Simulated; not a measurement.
**Settings compared: TiPb₂**

The command:

```bash
dft run input.yaml --threads 1 --pin off --max-ram 2560MiB --backend cpu --events-out ev --progress --plain --runs-dir out
```

input.yaml:

```yaml
crystal:
  lattice:
    - [0.0, 5.821516, 0.0]
    - [7.179528, -2.910758, 0.0]
    - [3.108597, 0.0, -6.636139]
  atoms:
    - { symbol: Ti, position: [0.818, 0.636, 0.631] }
    - { symbol: Ti, position: [0.182, 0.364, 0.369] }
    - { symbol: Pb, position: [0.145, 0.29, 0.895] }
    - { symbol: Pb, position: [0.855, 0.71, 0.105] }
    - { symbol: Pb, position: [0.524, 0.048, 0.743] }
    - { symbol: Pb, position: [0.476, 0.952, 0.257] }
  symmetry: { tolerance: 0.0003 }
kpoints:
  mp_grid: { grid: [4, 4, 3], shift: [0, 0, 0] }
magnetization:
  spin_polarized: false
scf:
  occupations: { method: fermi_dirac }
hamiltonian:
  pseudopotentials: { kind: paw }
  xc: r2scan
basis:
  ecutwfc: 500
output:
  forces: true
  stress: true
  eigenvalues: true
```

Origin of the cell: a known structure type with other elements, at an estimated volume, so it need not be a known compound.

The smearing width isn't typed, so it takes its default of 0.1 eV.

Output of this run (shortened):

```
Pseudopotentials: kind: paw
Pseudopotential: Ti, paw, valence charge 12, recommended cutoff 500 eV (meta_gga), Ti.paw
Pseudopotential: Pb, paw, valence charge 14, recommended cutoff 500 eV (meta_gga), Pb.paw
Functional definition: r2SCAN
  exchange = r2scan_x(k0 = k0, k1 = k1, a1 = a1)
  correlation = r2scan_c
Crystal: 6 atoms, lattice volume = 277.362 Å³
Basis set: ecut = 500 eV, 7039 PW (Γ), exchange–correlation on 180×240×216 points (64 copies of the dense FFT grid, shifted against one another)
Bands: 48, of which v1, the nominal top of the filled ones, is band 40 counted from 1 (39 counted from 0)
Symmetry: 4 space group operations
Space group: C2/m (ITA 12), of the structure as read, at distance tolerance 2.0e-3 Å
[… 7 lines left out …]
Initial density: superposition of atomic densities (neutral atoms: chi_scale 0, normalization atom), corrected by the library's trained network
Functional: x = r2scan, c = r2scan; τ floored in thin density (d = 2e-4 eV/Å³)
SCF iter   1: F=—  HF=-52683.649303 eV  Δρ=1.98e-2  dr2=2.50e0  dr2_τ=7.11e-2
SCF iter   2: F=—  HF=-52683.953180 eV  Δρ=3.74e-2  dr2=7.26e0  dr2_τ=3.03e-1  recentre
SCF iter   3: F=—  HF=-52683.585069 eV  Δρ=7.33e-3  dr2=2.97e-1  dr2_τ=2.45e-3
SCF iter   4: F=—  HF=-52683.602377 eV  Δρ=6.98e-3  dr2=1.73e-1  dr2_τ=5.68e-3
SCF iter   5: F=—  HF=-52683.612087 eV  Δρ=2.30e-3  dr2=7.55e-3  dr2_τ=2.38e-4
[… 5 lines left out …]
SCF iter  11: F=—  HF=-52683.624504 eV  Δρ=5.92e-5  dr2=1.02e-5  dr2_τ=2.87e-7
SCF iter  12: F=—  HF=-52683.624511 eV  Δρ=3.13e-5  dr2=4.52e-6  dr2_τ=1.18e-7
SCF iter  13: F=—  HF=-52683.624512 eV  Δρ=1.30e-5  dr2=5.26e-7  dr2_τ=1.29e-8
SCF iter  14: F=—  HF=-52683.624513 eV  Δρ=9.28e-6  dr2=2.64e-7  dr2_τ=1.00e-8
SCF iter  15: F=-52683.624513 eV  HF=-52683.624513 eV  Δρ=5.22e-6  dr2=3.74e-8  dr2_τ=2.28e-9
SCF 1 converged in 15 iterations: F = -52683.624513 eV  dr2 = 3.74e-8
SCF converged after 15 iterations
Free energy (F): -52683.624513 eV
Harris-Foulkes:  -52683.624513 eV  (|F-HF|=2.64e-8)
Internal energy: -52683.188037 eV  (E = F + TS)
E sigma→0 (E₀):  -52683.406275 eV
Entropy (-TS):   -0.436476 eV (-72.746 meV/atom)
Fermi energy:    4.916354 eV
--- Per-component energies (eV) ---
  E_band       = -1053.235640
  E_kinetic    = 1665.314481
  E_local      = -7995.992204  (includes V_loc(G=0)·N_el)
  E_nonlocal   = 1426.088609
  E_hartree    = 3173.424010
  E_xc         = -996.519628
  E_vxc        = -817.294058  (∫ρ·V_xc dr)
  E_paw        = -43852.444799  (= ΣΔE_a)
  E_vpaw       = -1739.897632  (= ΣTr[D̂ρ^β])
  E_aug_tail   = 0.000266  (compensation charges beyond the density's cutoff)
  E_vtau       = 61.697072  (kinetic-family band-sum trace: ∫τ·v_τ [+ j·A + Jᵃ·Aᵃ] dr)
  E_ewald      = -6106.413867
  E_core_change = 3.355095  (= ΣΔE_core)
  E_smearing   = -0.436476  (= −TS)
  Σ components = -52683.624513   (vs F -52683.624513, Δ=0.00e0)
--- Forces (eV/Å), atoms counted from 1 ---
  atom   1  Ti    -0.393832     0.000000     0.198756
  atom   2  Ti     0.393832    -0.000000    -0.198756
  atom   3  Pb     0.083139     0.000000     0.364709
  atom   4  Pb    -0.083139    -0.000000    -0.364709
  atom   5  Pb     0.373134     0.000000     0.258568
  atom   6  Pb    -0.373134    -0.000000    -0.258568
  max |Σ_I F_I| component: 5.55e-17 eV/Å
--- Stress (GPa, compression-positive) ---
       -8.148474       0.000000       0.584055
        0.000000      -8.771015      -0.000000
        0.584039      -0.000000      -9.777104
  P = ⅓ Tr σ = -8.8989 GPa (-88.989 kbar)
```

The same input was run again with these changes:

1. `magnetization` { spin_polarized: false } → { spin_polarized: true } (starts: flip); typed moments: none
2. `basis.ecutrho_ratio` default → 6
3. `scf.occupations.method` fermi_dirac → tetrahedron
4. `scf.occupations.method` fermi_dirac → tetrahedron; `basis.xc_grid` default → 3

```json
{"run": "base", "end": "converged", "SCF iterations": "15", "P (GPa)": "-8.90", "max force component (eV/Å)": "0.394", "moment (μB)": "–", "ΔE(σ→0) (meV/atom)": "0"}
{"run": "1", "end": "converged", "SCF iterations": "35", "P (GPa)": "-7.25", "max force component (eV/Å)": "0.477", "moment (μB)": "5.15", "ΔE(σ→0) (meV/atom)": "-340.94"}
{"run": "2", "end": "converged", "SCF iterations": "15", "P (GPa)": "-8.90", "max force component (eV/Å)": "0.394", "moment (μB)": "–", "ΔE(σ→0) (meV/atom)": "0.00"}
{"run": "3", "end": "converged", "SCF iterations": "16", "P (GPa)": "-9.07", "max force component (eV/Å)": "0.361", "moment (μB)": "–", "ΔE(σ→0) (meV/atom)": "-2.00"}
{"run": "4", "end": "converged", "SCF iterations": "16", "P (GPa)": "-9.07", "max force component (eV/Å)": "0.361", "moment (μB)": "–", "ΔE(σ→0) (meV/atom)": "-2.00"}
```

Energies are compared only where functional, datasets, charge and starting cell are the same.

Caveats of the base run: no moments, though an odd count or open d shells may carry them; no spin-orbit coupling, though heavy elements are present; the k mesh is coarse if the cell is a metal.

Run 1: one start, so the magnetic state may not be the lowest; spin is on but no moment was typed.
Run 3: forces and stress under tetrahedra may miss the slope of the energy.
Run 4: forces and stress under tetrahedra may miss the slope of the energy.

The base run ran for 59 s on 1 thread of Intel(R) Xeon(R) Platinum 8175M CPU @ 2.50GHz (Skylake/Cascade Lake), on a shared host, peak memory 1.3 GiB, from the program's own first density.
